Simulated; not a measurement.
# Energy ranking of GeSb₂Te₄ structures

Method: DFT PBE, scalar-relativistic, plane waves, PAW. All cells share a 420 eV cutoff and Γ-centred k meshes spaced at most about 0.3 Å⁻¹ (about 0.25 or finer for metals, 2π included). No spin polarisation.

The zero of energy is the elements' standard structures at the same level; no fitted shifts are applied.

Temperature and zero-point effects are left out. Larger cells and other orderings weren't all tried, so the list isn't exhaustive. Weakly bound directions are ill-defined at this level, which has no dispersion term (R-3m at 32.4 Å³/atom, R3m), and this can change margins and order among such cells. These runs have no spin–orbit coupling, which can matter for Sb and Te. Kohn–Sham gaps at this level usually fall short of measured ones. The missing spin–orbit coupling can work the other way here. The reference form of Te is held partly by dispersion forces, which this level lacks.

Invented guesses and database cells were relaxed alike, and ends that match in structure were merged. ΔE counts from the first row. Coordination counts all near atoms (for each partner element, those within 1.25 times its shortest distance or 1.15 times the sum of covalent radii, where it is the nearest in units of that sum or under 1.3; a plus sign parts groups by distance over the sum of covalent radii; a slash parts the counts of unlike sites). The ends were matched against large subsets of the Crystallography Open Database and the Materials Project, so a missing match doesn't prove that a structure is unreported.

| # | reached from | type and space group | atoms | Å³/atom | coordination | ΔE (meV/atom) | gap on mesh (eV) | in databases |
| --- | --- | --- | --- | --- | --- | --- | --- | --- |
| 1 | Bi2Te4Pb type (R-3m) | R-3m (No. 166) | 7 | 32.4 | Ge 6, Sb 6, Te 3/6 | 0 | 0.49 | no match |
| 2 | a Materials Project cell | R3m (No. 160) | 7 | 32.3 | Ge 3+3, Sb 6, Te 3/3+3/6 | 9 | 0.33 | Materials Project |
| 3 | a cell proposed by chemical analogy | spinel, Fd-3m (No. 227) | 14 | 36.6 | Ge 4, Sb 6, Te 4 | 92 | 0.53 | no match |
| 4 | a Materials Project cell | I-4m2 (No. 119) | 7 | 32.4 | Ge 6, Sb 6, Te 4/5 | 110 | 0.00 | Materials Project |
| 5 | a Materials Project cell | R-3m (No. 166) | 7 | 30.5 | Ge 6, Sb 6, Te 6/6+3 | 123 | 0.00 | Materials Project |
| 6 | Li2VF4 type (I4/mmm) | I4/mmm (No. 139) | 7 | 32.6 | Ge 6, Sb 6, Te 4/5 | 134 | 0.00 | no match |
| 7 | a cell proposed by chemical analogy | P4/mmm (No. 123) | 7 | 32.5 | Ge 6, Sb 6, Te 4/6 | 175 | 0.00 | no match |

The lowest: Space group R-3m (No. 166), trigonal, a = 4.308 Å, c = 42.297 Å. Ge has 6 Te at 3.01 Å; Sb has 3 Te at 3.02 Å and 3 Te at 3.21 Å; Te on its first site is surrounded by 3 Sb at 3.02 Å; around Te on its second site lie 3 Ge at 3.01 Å and 3 Sb at 3.21 Å. Its energy over the elements is −0.117 eV/atom. It lies below the elements, which doesn't yet make it stable against other compounds or structures. It is an invented cell; the lowest one relaxed from a database has space group R3m (No. 160) and lies 9 meV/atom higher.

```yaml
crystal:
  lattice:
    - [2.15413, 1.24369, 14.09883]
    - [-2.15413, 1.24369, 14.09883]
    - [0.00000, -2.48737, 14.09883]
  atoms:
    - { symbol: Ge, position: [0.00000, 0.00000, 0.00000] }
    - { symbol: Sb, position: [0.42139, 0.42139, 0.42139] }
    - { symbol: Sb, position: [0.57861, 0.57861, 0.57861] }
    - { symbol: Te, position: [0.12840, 0.12840, 0.12840] }
    - { symbol: Te, position: [0.29317, 0.29317, 0.29317] }
    - { symbol: Te, position: [0.70683, 0.70683, 0.70683] }
    - { symbol: Te, position: [0.87160, 0.87160, 0.87160] }
```

The second: Space group R3m (No. 160), trigonal, a = 4.298 Å, c = 42.391 Å. Ge has 3 Te at 2.85 Å and 3 Te at 3.32 Å; Sb on its first site is surrounded by 3 Te at 3.01 Å and 3 Te at 3.22 Å; Sb on its second site is surrounded by 6 Te at 3.03–3.17 Å; Te on its first site is surrounded by 3 Ge at 2.85 Å; 3 more sites not described. Counting all near atoms, the first has Ge 6, Sb 6, Te 3/6 and the second has Ge 3+3, Sb 6, Te 3/3+3/6. Cells relaxed within their symmetry can be saddle points. Some types were kept out of the candidates beforehand, so the set may lack a known form.
